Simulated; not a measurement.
Input and command of a plane-wave DFT calculation:

```yaml
crystal:
  lattice:
    - [3.9175713287, 0.0, 0.0]
    - [-1.9587856643, 3.3927162918, 0.0]
    - [0.0, 0.0, 9.4716380883]
  atoms:
    - { symbol: Sn, position: [0.3333333333, 0.6666666667, 0.1811313917] }
    - { symbol: Sn, position: [0.6666666667, 0.3333333333, 0.8188686083] }
    - { symbol: S, position: [0.0, 0.0, 0.0] }
    - { symbol: S, position: [0.3333333333, 0.6666666667, 0.6754340267] }
    - { symbol: S, position: [0.6666666667, 0.3333333333, 0.3245659733] }
basis:
  ecutwfc: 420
kpoints:
  mp_grid: { grid: [12, 12, 4] }
hamiltonian:
  xc: pbe
scf:
  occupations: { method: gaussian, width: 0.1 }
output:
  forces: true
  stress: true
  eigenvalues: true
relax:
  adjacent_minimum: "off"
  f_tol: 0.01
  max_steps: 80
  cell: { stress_tol: 0.05 }
```

```bash
dft run input.yaml --threads 1 --pin off --max-ram 2560MiB --backend cpu --events-out ev --progress --plain --runs-dir out
```

Processor: Arm Neoverse V1, 1 thread, on a host shared with other jobs.

Q: Estimate time, memory and problem size.

A: About 84 s on 1 thread of Arm Neoverse V1, on a shared host, peak memory 0.5 GiB. It solves 28 bands at 69 k points (the mesh reduced by the symmetry that the task leaves, which can be less than the crystal's) with about 2529 plane waves (on the last cell), in 34 SCF iterations over 6 ionic steps.
